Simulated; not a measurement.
The cell is rocksalt CuCl; cell and atoms were relaxed with r2SCAN. It is cubic, Fm-3m (No. 225); a = 5.082 Å in the conventional setting, 16.40 Å³ an atom. Cu has 6 Cl at 2.54 Å; Cl has 6 Cu at 2.54 Å.

```cif
data_structure
_symmetry_space_group_name_H-M 'Fm-3m'
_symmetry_Int_Tables_number 225
_cell_length_a 5.0815
_cell_length_b 5.0815
_cell_length_c 5.0815
_cell_angle_alpha 90.000
_cell_angle_beta 90.000
_cell_angle_gamma 90.000
_cell_volume 131.22
loop_
_atom_site_label
_atom_site_type_symbol
_atom_site_symmetry_multiplicity
_atom_site_Wyckoff_symbol
_atom_site_fract_x
_atom_site_fract_y
_atom_site_fract_z
_atom_site_occupancy
Cu1 Cu 4 a 0.00000 0.00000 0.00000 1
Cl1 Cl 4 b 0.50000 0.00000 0.00000 1
```

5 runs of the program on this cell differ in the functional (and in the settings that go with it). Levels are in eV from each run's valence top; v1 is the last filled band, c1 the first empty one.

Run A, mean stress +1.3 GPa (compression positive):
```tsv
point	v4	v3	v2	v1	c1	c2
Γ	-2.03	-1.97	-1.97	-1.97	3.47	12.35
X	-1.85	-1.48	-1.48	-1.42	3.92	8.85
U	-1.53	-1.44	-1.37	-1.06	5.44	9.26
L	-1.59	-1.40	0.00	0.00	5.93	9.29
W	-1.62	-1.53	-1.48	-1.16	6.39	10.30
```

Run B, mean stress 0.0 GPa (compression positive):
```tsv
point	v4	v3	v2	v1	c1	c2
Γ	-1.65	-1.65	-1.63	-1.63	0.91	9.66
X	-1.44	-1.15	-1.15	-1.03	1.19	6.43
U	-1.20	-1.13	-1.04	-0.85	2.71	6.71
L	-1.26	-1.14	0.00	0.00	3.53	6.59
W	-1.34	-1.15	-1.13	-1.01	3.63	7.57
```

Run C, mean stress -6.5 GPa (compression positive):
```tsv
point	v4	v3	v2	v1	c1	c2
Γ	-1.75	-1.75	-1.71	-1.71	0.24	9.29
X	-1.52	-1.23	-1.23	-1.11	0.60	6.12
U	-1.29	-1.21	-1.13	-0.90	2.17	6.26
L	-1.34	-1.22	0.00	0.00	2.99	6.05
W	-1.42	-1.23	-1.21	-1.12	3.15	6.88
```

Run D, mean stress +2.3 GPa (compression positive):
```tsv
point	v4	v3	v2	v1	c1	c2
Γ	-1.87	-1.87	-1.87	-1.87	1.89	10.88
X	-1.68	-1.36	-1.36	-1.27	2.33	7.58
U	-1.41	-1.32	-1.25	-0.98	3.87	7.83
L	-1.47	-1.31	0.00	0.00	4.52	7.73
W	-1.52	-1.37	-1.36	-1.13	4.82	8.66
```

Run E, mean stress +2.1 GPa (compression positive):
```tsv
point	v4	v3	v2	v1	c1	c2
Γ	-1.68	-1.68	-1.65	-1.65	0.37	9.27
X	-1.45	-1.17	-1.17	-1.05	0.74	6.16
U	-1.22	-1.15	-1.07	-0.86	2.27	6.31
L	-1.28	-1.16	0.00	0.00	3.09	6.12
W	-1.36	-1.17	-1.15	-1.06	3.21	6.99
```

Question: Match the runs to LDA, PBE, r2SCAN, DDH-PBE0, r2SCAN0.

Answer: A is r2SCAN0, B is r2SCAN, C is LDA, D is DDH-PBE0, E is PBE. In order of the gap: LDA 0.24, PBE 0.37, r2SCAN 0.91, DDH-PBE0 1.89, r2SCAN0 3.47 eV. The stress vanishes for r2SCAN, which relaxed the cell.

Values at 0 K without nuclear motion; spin polarisation is off, and the phase may be a hypothetical one.

The program warns that its thresholds are loose for a hybrid's stress.

The meshes of the hybrids are coarse, so their gaps aren't converged to the digits shown.

Timing: 8 timed runs behind this (inputs of 2 atoms) took 4.6 s to 2.8 min of wall time each (median 18 s), on 2 threads (processor not recorded). Of these: LDA single point, 4.6 s; PBE band structure, 5 s; r2SCAN single point, 6.2 s; PBE relaxation, 15 s; r2SCAN relaxation, 21 s; r2SCAN0 single point, 2.8 min. Launch command: `dft run input.yaml --threads 2 --pin off --max-ram 2211MiB --backend cpu --events-out ev --progress --plain --runs-dir out`. Each time covers all that its run computed. The program was a development build.
